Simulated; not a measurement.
Molecular dynamics on a 2×2×1 supercell (16 atoms) of SnGeSe₂ (ordering on rocksalt), relaxed with r2SCAN. Forces come from r2SCAN in a plane-wave code: a Nosé-Hoover thermostat at fixed volume, 100 K, steps of 1 fs. Classical nuclei, no spin polarisation; a few dozen steps show the first response, not equilibrium. The structure comes from a prototype and may be hypothetical.

```yaml
crystal:
  lattice:
    - [8.2368354368, 0.0, 0.0]
    - [0.0, 8.2368354368, 0.0]
    - [0.0, 0.0, 5.8424223496]
  atoms:
    - { symbol: Ge, position: [0.0, 0.0, 0.0] }
    - { symbol: Se, position: [0.0, 0.0, 0.5] }
    - { symbol: Sn, position: [0.25, 0.25, 0.5] }
    - { symbol: Se, position: [0.25, 0.25, 0.0] }
    - { symbol: Ge, position: [0.0, 0.5, 0.0] }
    - { symbol: Se, position: [0.0, 0.5, 0.5] }
    - { symbol: Sn, position: [0.25, 0.75, 0.5] }
    - { symbol: Se, position: [0.25, 0.75, 0.0] }
    - { symbol: Ge, position: [0.5, 0.0, 0.0] }
    - { symbol: Se, position: [0.5, 0.0, 0.5] }
    - { symbol: Sn, position: [0.75, 0.25, 0.5] }
    - { symbol: Se, position: [0.75, 0.25, 0.0] }
    - { symbol: Ge, position: [0.5, 0.5, 0.0] }
    - { symbol: Se, position: [0.5, 0.5, 0.5] }
    - { symbol: Sn, position: [0.75, 0.75, 0.5] }
    - { symbol: Se, position: [0.75, 0.75, 0.0] }
kpoints:
  mp_grid: { grid: [2, 2, 2] }
hamiltonian:
  xc: r2scan
scf:
  occupations: { method: fermi_dirac, width: 0.02 }
md:
  ensemble: nvt_nose_hoover
  temperature: 100
  timestep: 1.0
  n_steps: 20
  initial_velocities: maxwell_boltzmann
  seed: 3344
```

Run as `dft run input.yaml --threads 4 --pin off --max-ram 3686MiB --backend cpu --events-out ev --progress --plain --runs-dir out`. It took 4.8 min on 4 threads of Arm Neoverse V1 (shared host); peak host memory 2.7 GiB.

Problem. How do temperature and energy develop?

Solution. The temperature goes from 100 K to 96 K in 20 fs. By the last step the atoms have moved 0.03 Å in the root mean square, the drift of the whole cell taken out, 0.05 Å at most.
```tsv
step	t (fs)	T (K)	free energy F from step 0 (meV/atom)	kinetic energy (meV/atom)	largest force (eV/Å)
0	0	100	0.0	12.1	0.00
1	1	100	0.0	12.1	0.01
2	2	100	0.0	12.1	0.02
3	3	100	0.0	12.1	0.03
4	4	100	0.0	12.1	0.04
5	5	100	0.0	12.1	0.06
6	6	100	0.1	12.1	0.07
7	7	99	0.1	12.0	0.08
8	8	99	0.1	12.0	0.09
9	9	99	0.1	12.0	0.10
10	10	99	0.1	12.0	0.11
11	11	99	0.2	11.9	0.12
12	12	98	0.2	11.9	0.13
13	13	98	0.2	11.9	0.14
14	14	98	0.3	11.9	0.15
15	15	98	0.3	11.8	0.16
16	16	97	0.3	11.8	0.17
17	17	97	0.4	11.7	0.18
18	18	97	0.4	11.7	0.19
19	19	96	0.5	11.7	0.20
20	20	96	0.5	11.6	0.21
```

Positions (Å) and forces (eV/Å) at step 20:
```
Ge  -0.012  -0.030  -0.029     0.109   0.004  -0.006
Se   0.026  -0.007   2.905    -0.154   0.086   0.050
Sn   2.048   2.074   2.912     0.022  -0.081   0.023
Se   2.030   2.041  -0.018    -0.060   0.069   0.015
Ge   0.018   4.117  -0.017     0.085  -0.116  -0.098
Se   0.021   4.127   2.955    -0.117  -0.018   0.021
Sn   2.084   6.205   2.927    -0.057   0.015   0.037
Se   2.048   6.178  -0.020    -0.045   0.072   0.026
Ge   4.137  -0.041   0.020     0.030  -0.015   0.041
Se   4.105  -0.003   2.917     0.105   0.047  -0.071
Sn   6.181   2.082   2.942     0.031  -0.064   0.051
Se   6.173   2.080  -0.027    -0.076   0.038   0.025
Ge   4.123   4.098   0.017     0.041  -0.073  -0.022
Se   4.091   4.149   2.936     0.165  -0.121  -0.059
Sn   6.178   6.154   2.929     0.024   0.093   0.012
Se   6.162   6.167   0.005    -0.101   0.062  -0.044
```
